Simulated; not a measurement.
All numbers below come from DFT PBE, scalar-relativistic, plane waves, PAW. Settings: cutoff 420 eV, Γ-centred meshes spaced at most about 0.3 Å⁻¹, and about 0.25 Å⁻¹ or finer for metals (2π included), Gaussian smearing. No spin polarisation.

Temperature and zero-point effects are left out.

Two forms of Ti₃W₂ were relaxed alike.

A.

Space group P6_3/mmc (No. 194). a = 2.821 Å, b = 2.821 Å, c = 24.218 Å, α = 90.00°, β = 90.00°, γ = 120.00°
```
atom  site  symmetry       x       y       z
  Ti    4f       3m.  0.3333  0.6667  0.0485
  Ti    2c      -6m2  0.3333  0.6667  0.2500
   W    4f       3m.  0.3333  0.6667  0.8507
```

B.

Space group Fmmm (No. 69). a = 3.188 Å, b = 4.577 Å, c = 22.585 Å, α = 90.00°, β = 90.00°, γ = 90.00°
```csv
atom,site,symmetry,x,y,z
Ti,4b,mmm,0.5000,0.0000,0.0000
Ti,8i,mm2,0.5000,0.0000,0.1952
W,8i,mm2,0.5000,0.0000,0.4013
```

**Question.** Which would you expect to be lower, and how large is the difference?

**Answer.** B is lower, by 215 meV/atom. A has Ti and W ordered on hcp sites, space group P6_3/mmc (No. 194), 16.7 Å³/atom and no gap on its mesh; B has Ti and W ordered on bcc sites, space group Fmmm (No. 69), 16.5 Å³/atom and no gap. Counting all near atoms (those within 1.25 times the shortest distance at each site; a plus sign parts nearer from farther groups; a slash parts the counts of unlike sites), A has Ti 12, W 12 and B has Ti 14/8+6, W 8+6. Both come from invented guesses. Shaken at random and relaxed again, B came back. The lowest form computed isn't among them: it has Ti and W ordered on bcc sites, space group R-3m (No. 166), 16.3 Å³/atom and lies 24 meV/atom below the best shown.

Spin–orbit coupling, which can matter for W, is left out. Cells without such a test can be saddle points. Some structure types and database cells were kept out of the candidates from the start, so a known form may be missing.
